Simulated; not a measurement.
**RbLaS2 (NaFeO2-type structure)**

The computed numbers are results of PBE, scalar-relativistic (no spin polarisation) in a plane-wave PAW code at 420 eV, 10×10×10 k-mesh, Gaussian smearing of 0.05 eV. The datasets are the program's generated set soft_2.

```cif
data_structure
_symmetry_space_group_name_H-M 'P 1'
_symmetry_Int_Tables_number 1
_cell_length_a 8.0790
_cell_length_b 8.0790
_cell_length_c 8.0790
_cell_angle_alpha 31.074
_cell_angle_beta 31.074
_cell_angle_gamma 31.074
_cell_volume 124.63
loop_
_atom_site_label
_atom_site_type_symbol
_atom_site_fract_x
_atom_site_fract_y
_atom_site_fract_z
_atom_site_occupancy
Rb1 Rb 0.50000 0.50000 0.50000 1
La1 La 0.00000 0.00000 0.00000 1
S1 S 0.26751 0.26751 0.26751 1
S2 S 0.73249 0.73249 0.73249 1
```

The start was a prototype's sites filled with these elements; the Crystallography Open Database holds the compound in this structure.

Q: Which orbitals make up the states within about 0.6 eV of each band edge?

A: Valence edge: S 3p 89 %. Conduction edge: La 5d 61 %, La 4f 27 %. Shares are among the projected shells; the gap is 2.68 eV.

Density of states (tetrahedra, averaged over 0.3 eV; states/eV per cell of 4 atoms; energy in eV from the Fermi level):

| E (eV) | DOS |
| --- | --- |
| -3.70 | 0.0 |
| -3.40 | 0.8 |
| -3.10 | 4.5 |
| -2.80 | 5.1 |
| -2.50 | 8.3 |
| -2.20 | 7.0 |
| -1.90 | 4.3 |
| -1.60 | 9.2 |
| -1.30 | 0.7 |
| -1.00 | 0.0 |
| -0.70 | 0.0 |
| -0.40 | 0.0 |
| -0.10 | 0.0 |
| 0.20 | 0.0 |
| 0.50 | 0.0 |
| 0.80 | 0.0 |
| 1.10 | 0.0 |
| 1.40 | 0.5 |
| 1.70 | 2.6 |
| 2.00 | 4.4 |
| 2.30 | 18.3 |
| 2.60 | 21.5 |
| 2.90 | 6.7 |
| 3.20 | 2.8 |
| 3.50 | 3.8 |
| 3.80 | 4.7 |
| 4.10 | 4.8 |
| 4.40 | 2.8 |
| 4.70 | 3.9 |
| 5.00 | 5.3 |
| 5.30 | 4.3 |
| 5.60 | 5.7 |
| 5.90 | 3.2 |

Formal charges Rb⁺, La³⁺, S²⁻ balance and leave closed shells on every ion, so a band insulator is expected, and the gap is 2.68 eV.

The lowest excitation takes an electron from S back to La, as in ionic insulators.

Semilocal functionals underestimate band gaps, commonly by a third or more. These numbers lack spin–orbit coupling.

Run time: the PBE single point behind this (4 atoms in its input) took 55 s of wall time on 2 threads of Arm Neoverse V1, with a peak memory of 0.99 GiB. Command: `dft run input.yaml --threads 2 --pin off --max-ram 2662MiB --backend cpu --events-out ev --progress --plain --runs-dir out`. The host was shared, and the program was a development build.
